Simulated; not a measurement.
# MgSe: a single-point run

The task is a single-point run on MgSe. The structure is shown as the input types it. The cell is built on a prototype (CsCl type) and needn't be the phase found in nature.

Computed with an electronic-structure code (density functional or hybrid calculation with the settings of its input, plane waves (as first typed), unless a step's input says otherwise).

10 further runs of the same task are left out: 2 for a known fault of the program, 8 that didn't finish.

## Step 1: Starting point

The structure is cubic, space group Pm-3m (No. 221). The conventional cell has a = 3.430 Å, b = 3.430 Å, c = 3.430 Å, α = 90.00°, β = 90.00°, γ = 90.00°. Mg (site symmetry m-3m) has 8 Se at 2.97 Å as nearest neighbours. Se (site symmetry m-3m) is surrounded by 8 Mg at 2.97 Å.

Coordinates:

```
Mg Se
1.0
     3.42987    0.00000    0.00000
     0.00000    3.42987    0.00000
     0.00000    0.00000    3.42987
Mg Se
1 1
Direct
  0.00000 0.00000 0.00000
  0.50000 0.50000 0.50000
```

## Step 2: Running it

input.yaml

```yaml
crystal:
  lattice:
    - [3.4298717637, 0.0, 0.0]
    - [0.0, 3.4298717637, 0.0]
    - [0.0, 0.0, 3.4298717637]
  atoms:
    - { symbol: Mg, position: [0.0, 0.0, 0.0] }
    - { symbol: Se, position: [0.5, 0.5, 0.5] }
kpoints:
  mp_grid: { grid: [4, 4, 4] }
hamiltonian:
  xc: hse06
scf:
  occupations: { method: fermi_dirac, width: 0.02 }
  n_extra_bands: 4
  convergence: { dr2_threshold: 0.01 }
  max_iter: 91
output:
  forces: true
  stress: true
  eigenvalues: true
```

Run with:

```bash
dft run input.yaml --threads 4 --pin off --max-ram 3686MiB --backend cpu --events-out ev --progress --plain --runs-dir out
```

**Question.** How will this run end, and is anything wrong with its input?

This run ends as converged, with warnings (force scf threshold loose, stress exchange threshold loose, stress scf threshold loose). Its log warns: «scf.convergence.dr2_threshold = 1e-2 eV is looser than this run's default, which is 1e-7 eV or tighter. The error in the forces grows as the threshold's square root ...»

The threshold asked is loose, but the program put off the close and ended at dr2 = 1.1e-9, so little accuracy was lost here.

The test: delete scf.convergence.dr2_threshold (the default then holds).

Timing: of two timed runs behind this (inputs of 2 atoms), the shorter needed 16 s of wall time and the longer 20 s, on 4 threads (processor not recorded). Among them: HSE06 single point, 20 s. The program was a development build.
